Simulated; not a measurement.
Theory: DFT PBE, scalar-relativistic, plane waves, PAW. All cells share a 420 eV cutoff and Γ-centred k meshes spaced at most about 0.3 Å⁻¹ (about 0.25 or finer for metals, 2π included). No spin polarisation.

These are static total energies at zero pressure.

Two relaxed structures of VSeS3:

A.

```
V Se S
1.0
     4.63097    0.00000    0.00000
     0.00000    4.63097    0.00000
     0.00000    0.00000    5.95316
V Se S
1 1 3
Direct
  0.50000 0.50000 0.54540
  0.00000 0.00000 0.80119
  0.50000 0.50000 0.20535
  0.50000 0.00000 0.66463
  0.00000 0.50000 0.66463
```

B.

```
V Se S
1.0
     4.55710    0.00000    0.00000
     0.00000    4.55710    0.00000
     0.00000    0.00000    4.55710
V Se S
1 1 3
Direct
  0.00000 0.00000 0.00000
  0.50000 0.50000 0.50000
  0.50000 0.00000 0.00000
  0.00000 0.50000 0.00000
  0.00000 0.00000 0.50000
```

Question: Which is lower in energy, and by how much?

Answer: A is lower, by 0.35 eV/atom. A has space group P4mm (No. 99), 25.5 Å³/atom and no gap on its mesh; B has the cubic perovskite type, space group Pm-3m (No. 221), 18.9 Å³/atom and no gap. Counting S atoms around Se and V (those within 1.25 times the shortest such distance or 1.15 times the sum of covalent radii, 1.27 where that leaves under three; a plus sign parts nearer from farther groups; the shortest distance is added where it exceeds 1.18 times the sum of covalent radii), A has V 1+4, Se 4 and B has V 6, Se 12 from 3.2 Å. In A, V is surrounded by 1 S at 2.02 Å and 4 S at 2.42 Å; Se is surrounded by 4 S at 2.45 Å; S on a site of symmetry 4mm is surrounded by 1 V at 2.02 Å; 1 more site not described. In B, V has 6 S at 2.28 Å; Se has 12 S at 3.22 Å (long against covalent radii, as for large ions); S has 2 V at 2.28 Å, 4 Se at 3.22 Å and 8 S at 3.22 Å. Both come from invented guesses.

No dispersion correction is applied, so the spacing and binding between layers, chains or molecules are poorly described (P4mm), and this can change margins and order among such cells. In P4mm, Pm-3m an odd number of electrons in the primitive cell allows no gap without spin; a larger cell or a magnetic state could open one. No Hubbard U is applied to the 3d shell of V. Cells relaxed within their symmetry can be saddle points.
